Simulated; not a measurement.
Method: DFT PBE, scalar-relativistic, plane waves, PAW. All cells share a 420 eV cutoff and Γ-centred k meshes spaced at most about 0.3 Å⁻¹ (about 0.25 or finer for metals, 2π included). No spin polarisation.

All energies are static (0 K, no zero-point motion).

Two forms of Ga4SnS3 were relaxed alike.

A.

```cif
data_structure
_symmetry_space_group_name_H-M 'P-3m1'
_symmetry_Int_Tables_number 164
_cell_length_a 3.8447
_cell_length_b 3.8447
_cell_length_c 13.8914
_cell_angle_alpha 90.000
_cell_angle_beta 90.000
_cell_angle_gamma 120.000
_cell_volume 177.82
loop_
_atom_site_label
_atom_site_type_symbol
_atom_site_symmetry_multiplicity
_atom_site_Wyckoff_symbol
_atom_site_fract_x
_atom_site_fract_y
_atom_site_fract_z
_atom_site_occupancy
Ga1 Ga 2 d 0.66667 0.33333 0.60926 1
Ga2 Ga 2 d 0.66667 0.33333 0.24266 1
Sn1 Sn 1 a 0.00000 0.00000 0.00000 1
S1 S 1 b 0.00000 0.00000 0.50000 1
S2 S 2 d 0.33333 0.66667 0.13349 1
```

B.

```cif
data_structure
_symmetry_space_group_name_H-M 'P4/mmm'
_symmetry_Int_Tables_number 123
_cell_length_a 3.9211
_cell_length_b 3.9211
_cell_length_c 10.5849
_cell_angle_alpha 90.000
_cell_angle_beta 90.000
_cell_angle_gamma 90.000
_cell_volume 162.75
loop_
_atom_site_label
_atom_site_type_symbol
_atom_site_symmetry_multiplicity
_atom_site_Wyckoff_symbol
_atom_site_fract_x
_atom_site_fract_y
_atom_site_fract_z
_atom_site_occupancy
Ga1 Ga 2 g 0.00000 0.00000 0.26429 1
Ga2 Ga 1 c 0.50000 0.50000 0.00000 1
Ga3 Ga 1 d 0.50000 0.50000 0.50000 1
Sn1 Sn 1 a 0.00000 0.00000 0.00000 1
S1 S 2 h 0.50000 0.50000 0.72706 1
S2 S 1 b 0.00000 0.00000 0.50000 1
```

**Question.** Which would you expect to be lower, and how large is the difference?

**Answer.** B is lower, by 8 meV/atom. A has space group P-3m1 (No. 164), 22.2 Å³/atom and no gap on its mesh; B has space group P4/mmm (No. 123), 20.3 Å³/atom and no gap. Counting S atoms around Ga and Sn (those within 1.25 times the shortest such distance or 1.15 times the sum of covalent radii; the shortest distance is added where it is long for a bond; a slash parts the counts of unlike sites), A has Ga 3 from 2.7 Å, Sn 6 from 2.9 Å and B has Ga 2 from 2.9 Å/1+4/2+4, Sn 8 from 4.0 Å. The denser one is the lower, and pressure would at first widen the difference. Both come from invented guesses. The lowest form computed isn't among them: it has space group P-3m1 (No. 164), 25.7 Å³/atom and lies 154 meV/atom below the best shown.

For metals, differences of a few meV/atom aren't resolved. Cells relaxed within their symmetry can be saddle points. Some candidate types were left out of the draw beforehand, so a known form may be missing.
